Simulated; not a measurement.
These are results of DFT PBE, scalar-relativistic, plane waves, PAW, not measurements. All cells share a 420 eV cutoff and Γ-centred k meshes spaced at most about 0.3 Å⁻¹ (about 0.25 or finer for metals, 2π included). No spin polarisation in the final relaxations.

These are static total energies at zero pressure. All come from trial cells, and lower structures may exist.

**Question.** Order these relaxed structures of Ta₂AlN₂ by energy, lowest first, with the energy over the lowest of them.
A.

```cif
data_structure
_symmetry_space_group_name_H-M 'P4/mmm'
_symmetry_Int_Tables_number 123
_cell_length_a 2.8060
_cell_length_b 2.8060
_cell_length_c 7.2879
_cell_angle_alpha 90.000
_cell_angle_beta 90.000
_cell_angle_gamma 90.000
_cell_volume 57.38
loop_
_atom_site_label
_atom_site_type_symbol
_atom_site_symmetry_multiplicity
_atom_site_Wyckoff_symbol
_atom_site_fract_x
_atom_site_fract_y
_atom_site_fract_z
_atom_site_occupancy
Ta1 Ta 2 g 0.00000 0.00000 0.79675 1
Al1 Al 1 d 0.50000 0.50000 0.50000 1
N1 N 1 b 0.00000 0.00000 0.50000 1
N2 N 1 c 0.50000 0.50000 0.00000 1
```

B.

```cif
data_structure
_symmetry_space_group_name_H-M 'Cmmm'
_symmetry_Int_Tables_number 65
_cell_length_a 6.2484
_cell_length_b 7.6749
_cell_length_c 2.8645
_cell_angle_alpha 90.000
_cell_angle_beta 90.000
_cell_angle_gamma 90.000
_cell_volume 137.37
loop_
_atom_site_label
_atom_site_type_symbol
_atom_site_symmetry_multiplicity
_atom_site_Wyckoff_symbol
_atom_site_fract_x
_atom_site_fract_y
_atom_site_fract_z
_atom_site_occupancy
Ta1 Ta 4 j 0.50000 0.83448 0.50000 1
Al1 Al 2 a 0.00000 0.00000 0.00000 1
N1 N 4 g 0.68113 0.00000 0.00000 1
```

C.

```cif
data_structure
_symmetry_space_group_name_H-M 'I4/mmm'
_symmetry_Int_Tables_number 139
_cell_length_a 3.0143
_cell_length_b 3.0143
_cell_length_c 16.2259
_cell_angle_alpha 90.000
_cell_angle_beta 90.000
_cell_angle_gamma 90.000
_cell_volume 147.43
loop_
_atom_site_label
_atom_site_type_symbol
_atom_site_symmetry_multiplicity
_atom_site_Wyckoff_symbol
_atom_site_fract_x
_atom_site_fract_y
_atom_site_fract_z
_atom_site_occupancy
Ta1 Ta 4 e 0.00000 0.00000 0.18392 1
Al1 Al 2 a 0.00000 0.00000 0.00000 1
N1 N 4 e 0.00000 0.00000 0.32229 1
```

**Answer.** C (0 meV/atom), A (304 meV/atom), B (607 meV/atom). Forms: C I4/mmm; A P4/mmm; B Cmmm. Counting N atoms around Al and Ta (those within 1.25 times the shortest such distance or 1.15 times the sum of covalent radii; a plus sign parts nearer from farther groups; the shortest distance is added where it is long for a bond): C has Ta 5, Al 8 from 3.6 Å; A has Ta 1+4, Al 4; B has Ta 4, Al 2.

These runs have no spin–orbit coupling, which can matter for Ta. Cells relaxed within their symmetry can be saddle points. Some candidate types were left out of the draw beforehand, so a known form may be missing.

Cost: 3 of the runs behind this (PBE cell relaxation; inputs of 5 atoms) took 93 s to 4.1 min of wall time each, on one thread of Intel Xeon at 2.7 GHz. Launch command: `dft run input.yaml --threads 1 --pin off --max-ram 2560MiB --backend cpu --events-out ev --progress --plain --runs-dir out`. The hosts were shared, so the times are rough. The program was a development build.
